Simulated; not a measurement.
Trial structures of B₃Sb₂P: starts and ends

The calculation used DFT PBE, scalar-relativistic, plane waves, PAW. Settings: cutoff 420 eV, Γ-centred meshes spaced at most about 0.3 Å⁻¹, and about 0.25 Å⁻¹ or finer for metals (2π included), Gaussian smearing. No spin polarisation in the final relaxations.

Each guess was relaxed in cell and atoms at zero pressure, within the symmetry of its start. These are static total energies at zero pressure. Coordination counts B or Sb atoms around P (for each partner element, those within 1.25 times its shortest distance or 1.15 times the sum of covalent radii, where it is the nearest in units of that sum or under 1.3; the shortest distance is added where it exceeds 1.18 times the sum of covalent radii).

```tsv
guess	made from	start group	V start (Å³/atom)	end group	V end (Å³/atom)	coordination at the end	gap on mesh (eV)	E over the lowest end (meV/atom)
1	random cell	I4/mmm	16.6	I4/mmm	14.5	P 4	0	567
2	CeGa2Ni3 type	Cmmm	15.7	Cmmm	15.6	P 8 from 3.2 Å	0	396
3	Gd2CoNi3 type	P-6m2	19.1	P-6m2	16.4	P 3	0	0
4	random cell	P4/mmm	18.5	?	?	?	?	?
```

Guess 4 as it starts:

```
B Sb P
1.0
     5.14011    0.00000    0.00000
     0.00000    5.14011    0.00000
     0.00000    0.00000    4.20212
B Sb P
3 2 1
Direct
  0.50000 0.50000 0.00000
  0.50000 0.50000 0.68050
  0.50000 0.50000 0.31950
  0.00000 0.50000 0.50000
  0.50000 0.00000 0.50000
  0.00000 0.00000 0.50000
```

Task: Predict the end of this guess and its energy over the lowest end.

Result: It ends in space group P4/mmm (No. 123), with a = 5.242 Å, c = 4.695 Å, 21.5 Å³/atom and no gap. It lies 0.33 eV/atom over the lowest end, above guess 3 and below guess 2. Counting B or Sb atoms around P, this end has P 4 and the lowest (guess 3) has P 3. This end holds B–B chains (shortest 1.56 Å); the lowest (guess 3) holds B–B nets (shortest 1.84 Å).

```
B Sb P
1.0
     5.24156    0.00000    0.00000
     0.00000    5.24156    0.00000
     0.00000    0.00000    4.69473
B Sb P
3 2 1
Direct
  0.50000 0.50000 0.00000
  0.50000 0.50000 0.66767
  0.50000 0.50000 0.33233
  0.00000 0.50000 0.50000
  0.50000 0.00000 0.50000
  0.00000 0.00000 0.50000
```

Energies over the elements count from the elements' standard structures at the same level, with no fitted energy shifts. The references include black phosphorus.

Task: Is the lowest end bound against the elements?

Result: No: its formation energy is +0.41 eV/atom. A positive value: parting into the elements would lower its energy.

No dispersion correction is applied, so the spacing and binding between layers, chains or molecules are poorly described (P-6m2), and this can change margins and order among such cells. These runs have no spin–orbit coupling, which can matter for Sb. The reference form of P is held partly by dispersion forces, which this level lacks. Cells relaxed within their symmetry can be saddle points. A lower structure may well exist outside this small set. Some types were kept out of the candidates beforehand, so the set may lack a known form.

Timing: 4 of the runs behind this (PBE cell relaxation; inputs of 6 atoms) needed 1.9 to 20 min of wall time each, on one thread of Intel Xeon at 2.5 GHz (Skylake/Cascade Lake). Launch command: `dft run input.yaml --threads 1 --pin off --max-ram 2560MiB --backend cpu --events-out ev --progress --plain --runs-dir out`. The hosts were shared with other jobs. The program was a development build.
